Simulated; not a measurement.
**HfPt (CsCl type): other levels of theory at one geometry**

An exercise on one series of results from a longer session: the logs are not shown, and one member is left open.

Program: an electronic-structure code. Level of theory: DFT at several levels, plane waves, PAW. These are calculated values, not measurements.

## Starting point

It takes space group Pm-3m (No. 221, cubic). The conventional cell has a = 3.333 Å, b = 3.333 Å, c = 3.333 Å, α = 90.00°, β = 90.00°, γ = 90.00°. Around Hf (site symmetry m-3m) lie 8 Pt at 2.89 Å. Pt (site symmetry m-3m) is surrounded by 8 Hf at 2.89 Å.

Structure file:

```xyz
2
Lattice="3.3331 0.0000 0.0000 0.0000 3.3331 0.0000 0.0000 0.0000 3.3331" Properties=species:S:1:pos:R:3 pbc="T T T"
Hf    0.0000    0.0000    0.0000
Pt    1.6666    1.6666    1.6666
```

An earlier run at PBE left this cell at 18.515 Å³/atom and 0.06 GPa (10×10×10 mesh), no gap.

Levels to run: PBE+SOC; r²SCAN; PBEsol; LDA. Hardware: 2 threads of Arm Neoverse V2, shared host.

The first run:

Contents of input.yaml:

```yaml
crystal:
  lattice:
    - [3.333129861, 0.0, 0.0]
    - [0.0, 3.333129861, 0.0]
    - [0.0, 0.0, 3.333129861]
  atoms:
    - { symbol: Hf, position: [0.0, 0.0, 0.0] }
    - { symbol: Pt, position: [0.5, 0.5, 0.5] }
basis:
  ecutwfc: 420
  ecutrho_ratio: 4
kpoints:
  mp_grid: { grid: [10, 10, 10] }
hamiltonian:
  xc: pbe
scf:
  occupations: { method: gaussian, width: 0.05 }
output:
  forces: true
  stress: true
  eigenvalues: true
  populations: true
  dos: { projected: true, de: 0.02 }
  write_density: true
  write_potential: true
  elf: true
  volumetric_format: npy
magnetization:
  noncollinear: true
  spin_orbit: true
```

Run with:

```console
dft run input.yaml --threads 2 --pin off --max-ram 2662MiB --backend cpu --events-out ev --progress --plain --runs-dir out
```

Among the steps run: PBE+SOC; r²SCAN; PBEsol; LDA.

One table of the session follows, with a row left open; its other results are not shown here.

```
  level  pressure (GPa)
    PBE             0.1
    LDA           -11.1
 PBEsol            -6.6
PBE+SOC            -0.4
 r²SCAN               ?
```

**Question.** Estimate the row for r²SCAN.

The run gave: pressure (GPa): -3.4. In the column «pressure (GPa)» it lies between PBEsol (-6.6) and PBE+SOC (-0.4).

The pressure runs from -11.1 GPa (LDA) to 0.1 GPa (PBE); a negative pressure means that level wants a smaller cell, a positive one a larger cell. Total energies of different levels have different zeros and can't be compared.

Wall times with 2 atoms in the input: LDA single point, 1.6 s; PBEsol single point, 1.7 s; r2SCAN single point, 4.5 s; PBE single point, 8.9 s; PBE single point with spin-orbit coupling, 15 s. They ran on 2 threads of Arm Neoverse V2. Each time covers all that its run computed. The machines were shared, and the program was a development build.
